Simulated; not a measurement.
Level of theory: DFT PBE, scalar-relativistic, plane waves, PAW. Settings: cutoff 420 eV, Γ-centred meshes spaced at most about 0.3 Å⁻¹, and about 0.25 Å⁻¹ or finer for metals (2π included), Gaussian smearing. No spin polarisation.

Each guess is relaxed in cell and atoms at zero pressure, on a coarse mesh first where it starts far from rest and then on a converged one. The steps can't lower the symmetry of the start, but it can rise. Energies are static (0 K, no zero-point motion).

Two unrelaxed guesses for ScAl4N:

A.

```xyz
6
Lattice="5.2070 0.0000 0.0000 -2.6035 4.5094 0.0000 0.0000 0.0000 3.9702" Properties=species:S:1:pos:R:3 pbc="T T T"
Sc    2.6035    1.5031    0.0000
Al    0.0000    3.0063    0.0000
Al    1.2850    3.7482    1.9851
Al   -1.2851    3.7482    1.9851
Al    0.0000    1.5224    1.9851
N     0.0000    0.0000    0.0000
```

B.

```xyz
6
Lattice="2.4487 1.4138 4.3024 -2.4487 1.4138 4.3024 0.0000 -2.8275 4.3024" Properties=species:S:1:pos:R:3 pbc="T T T"
Sc    0.0000    0.0000    0.0037
Al   -1.2203    0.7046    6.9091
Al    0.0000   -1.4091    6.9091
Al    1.2203    0.7046    6.9091
Al    0.0000    0.0000    9.9662
N     0.0000    0.0000    4.7975
```

Question: Which guess leads to the lower structure, and by how much?

Answer: B ends lower, by 62 meV/atom. A: P-6m2 at 15.5 Å³/atom → P-6m2 at 16.9 Å³/atom; B: R3m at 14.9 Å³/atom → R3m at 16.5 Å³/atom. Counting Al or Sc atoms around N (for each partner element, those within 1.25 times its shortest distance or 1.15 times the sum of covalent radii, where it is the nearest in units of that sum or under 1.3; a plus sign parts groups by distance over the sum of covalent radii), the end of A has N 6 and the end of B has N 3+3+1. End of A. Conventional cell: a = 6.464 Å, c = 2.804 Å. Sc has 2 Sc at 2.80 Å; Al on a site of symmetry -6m2 is surrounded by 6 Al at 2.62 Å and 2 Al at 2.80 Å; N is surrounded by 6 Al at 2.07 Å; 1 more site not described. End of B. Conventional cell: a = 5.362 Å, c = 11.902 Å. Around Sc lie 10 Al at 2.90–3.07 Å, 3 N at 3.10 Å and 3 Al at 3.28 Å; Al on a site of symmetry m has 1 N at 1.92 Å, 5 Al at 2.64–2.85 Å, 3 Sc at 2.99–3.07 Å and 2 Al at 3.10 Å; N has 3 Al at 1.92 Å, 3 Sc at 3.10 Å, 3 Al at 3.24 Å, 3 Al at 3.36 Å and 1 Sc at 3.74 Å; 1 more site not described.

Ends held by symmetry can be saddle points.
